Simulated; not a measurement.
A run on Al2GaN3 as one 6-atom ordering (P3m1) on the zincblende lattice left the output below. Cell and atoms come from a relaxation with r2SCAN.

The cell:
```cif
data_structure
_symmetry_space_group_name_H-M 'P 1'
_symmetry_Int_Tables_number 1
_cell_length_a 3.1203
_cell_length_b 3.1203
_cell_length_c 7.6444
_cell_angle_alpha 90.000
_cell_angle_beta 90.000
_cell_angle_gamma 120.000
_cell_volume 64.46
loop_
_atom_site_label
_atom_site_type_symbol
_atom_site_fract_x
_atom_site_fract_y
_atom_site_fract_z
_atom_site_occupancy
Al1 Al 0.00000 0.00000 0.99738 1
Al2 Al 0.66667 0.33333 0.66882 1
Ga1 Ga 0.33333 0.66667 0.33378 1
N1 N 0.66667 0.33333 0.91666 1
N2 N 0.33333 0.66667 0.58969 1
N3 N 0.00000 0.00000 0.24366 1
```

The log, with set-up remarks and timings taken out:
```
scf.n_extra_bands = 5 over 17 filled bands (N_el = 34.0): the run solves 22 bands
Functional definition: PBE
Crystal: 6 atoms, lattice volume = 64.456 Å³
Basis set: ecut = 420 eV, 1249 PW (Γ)
Symmetry: 6 space group operations
Space group: P3m1 (ITA 156)
k-points: 69 of 576 (time reversal used)
preconditioner: auto → none  [insulator: Δε(μ)=3.076 eV  σ=0.020 eV  ℏωp=27.0 eV]
SCF 1 converged in 6 iterations: F = -6016.267296 eV  dr2 = 2.91e-8
Free energy (F): -6016.267296 eV
Fermi energy:    9.713040 eV
--- Per-component energies (eV) ---
  E_band       = 15.019803
  E_kinetic    = 566.191265
  E_local      = -3190.823596
  E_nonlocal   = 585.251960
  E_hartree    = 1444.051983
  E_xc         = -332.612012
  E_vxc        = -350.255845
  E_paw        = -3310.442096
  E_vpaw       = -483.452062
  E_ewald      = -1777.885031
--- Forces (eV/Å), atoms counted from 1 ---
  atom   1  Al      0.00000      0.00000    -0.03419
  atom   2  Al      0.00000      0.00000      0.01585
  atom   3  Ga      0.00000      0.00000      0.02005
  atom   4  N       0.00000      0.00000      0.01951
  atom   5  N       0.00000      0.00000      0.06580
  atom   6  N       0.00000      0.00000    -0.08703
--- Stress (GPa, compression-positive) ---
        5.187216       0.000000       0.000000
        0.000000       5.187216       0.000000
        0.000000       0.000000       5.144640
  P = ⅓ Tr σ = 5.1730 GPa (51.730 kbar)
--- Band table (eV; the first three rows and the last of 69) ---
  k-point 0: bands = […, 7.2231, 7.4217, 7.4217, 7.9415, 8.1937, 8.1937, 11.2030, 13.8716, 14.4640, 17.4123, …]
  k-point 1: bands = […, 7.1994, 7.3119, 7.4589, 7.4589, 8.1782, 8.1782, 11.7097, 13.5475, 14.5192, 17.3351, …]
  k-point 2: bands = […, 7.1811, 7.1811, 7.4920, 7.4920, 8.1620, 8.1620, 12.4005, 13.0074, 14.5523, 17.2835, …]
  k-point 68: bands = […, 4.5095, 4.8388, 4.9476, 5.9801, 6.0170, 6.1019, 14.1890, 14.5201, 14.5492, 16.1562, …]
```

**Question.** Reconstruct the input, leaving the band path aside.

**Answer.**
```yaml
crystal:
  # lattice and atoms as above
kpoints:
  mp_grid: { grid: [12, 12, 4] }
hamiltonian:
  xc: pbe
scf:
  occupations: { method: fermi_dirac, width: 0.02 }
  n_extra_bands: 5
output:
  forces: true
  stress: true
  eigenvalues: true
```
A single point prints forces and stress when the output block asks for them. Keys that aren't typed take their defaults; thresholds and the kind of smearing can't be read off these lines.

Command: `dft run input.yaml --threads 4 --pin off --max-ram 6451MiB --backend cpu --events-out ev --progress --plain --runs-dir out`.

**Question.** It took 5.7 s on 4 threads of Arm Neoverse V1 (shared host), load about 1.5 per core. What peak of host memory did it reach?

**Answer.** About 0.44 GiB.

Spin-unpolarised throughout. Whether this structure exists isn't addressed.

The runs are scalar-relativistic, without spin-orbit coupling.
